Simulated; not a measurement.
# Gd2SO2 (Ce2O2S type): a single-point run

Wanted: a converged single-point run for Gd2SO2 (Ce2O2S type), and a check of what comes out. The structure is shown as the input types it.

Program: an electronic-structure code. Level of theory: DFT PBE, scalar-relativistic, plane waves, PAW. These are calculated values, not measurements.

5 further runs of the same task are left out: 3 that didn't finish, 2 set aside as unsound or not needed.

## (1) The system as given

Symmetry: P-3m1, No. 164, trigonal system. Conventional cell: a = 3.866 Å, b = 3.866 Å, c = 6.690 Å, α = 90.00°, β = 90.00°, γ = 120.00°. Gd (site symmetry 3m) has 4 O at 2.31 to 2.33 Å and 3 S at 2.92 Å as nearest neighbours. O (site symmetry 3m) has 4 Gd at 2.31 to 2.33 Å as nearest neighbours. Around S (site symmetry -3m) lie 6 Gd at 2.92 Å.

Coordinates:

```
Gd O S
1.0
     3.86794    0.00000    0.00000
    -3.86794    6.69533   -0.00020
     0.00000   -0.00020    6.68962
Gd O S
4 4 2
Direct
  0.33348 0.33348 0.28123
  0.66652 0.16652 0.71877
  0.33348 0.83348 0.28123
  0.66652 0.66652 0.71877
  0.33322 0.33322 0.62934
  0.66678 0.16678 0.37066
  0.33322 0.83322 0.62934
  0.66678 0.66678 0.37066
  0.00000 0.00000 0.00000
  0.00000 0.50000 0.00000
```

## (2) Running it

The input, input.yaml:

```yaml
crystal:
  lattice:
    - [3.8679367069, 0.0, 0.0]
    - [-3.8679367069, 6.6953282836, -0.0001979003]
    - [0.0, -0.0001976568, 6.68961745]
  atoms:
    - { symbol: Gd, position: [0.3334839407, 0.3334839407, 0.281225303], spin: 7.0 }
    - { symbol: Gd, position: [0.6665160593, 0.1665160593, 0.718774697], spin: 7.0 }
    - { symbol: O, position: [0.3332238352, 0.3332238352, 0.6293369331] }
    - { symbol: O, position: [0.6667761648, 0.1667761648, 0.3706630669] }
    - { symbol: S, position: [1.0, 1.0, 0.0] }
    - { symbol: Gd, position: [0.3334839407, 0.8334839407, 0.281225303], spin: -7.0 }
    - { symbol: Gd, position: [0.6665160593, 0.6665160593, 0.718774697], spin: -7.0 }
    - { symbol: O, position: [0.3332238352, 0.8332238352, 0.6293369331] }
    - { symbol: O, position: [0.6667761648, 0.6667761648, 0.3706630669] }
    - { symbol: S, position: [1.0, 0.5, 0.0] }
basis:
  ecutwfc: 420
  ecutrho_ratio: 4
kpoints:
  mp_grid: { grid: [8, 4, 4] }
hamiltonian:
  xc: pbe
scf:
  occupations: { method: fixed }
  max_iter: 75
output:
  forces: true
  stress: true
magnetization:
  spin_polarized: true
```

Started as:

```sh
> dft run input.yaml --threads 4 --pin off --max-ram 8192MiB --backend cpu --events-out ev --progress --plain --runs-dir out
```

Q: Will this input give a usable result? If not, why, and what should change?

The program finished normally. That alone doesn't make the input a sound one.

Fixed occupations are right only where a gap separates filled from empty bands at every k-point. This system has one (2.38 eV on the mesh), so they are sound here.

The occupations need no remedy; a run with other occupations serves as a check.

Of two timed runs behind this (inputs of 10 atoms), the shorter took 20 s of wall time and the longer 2.5 min, on 4 threads of Arm Neoverse V1. The hosts were shared, so the times are rough. The program was a development build.
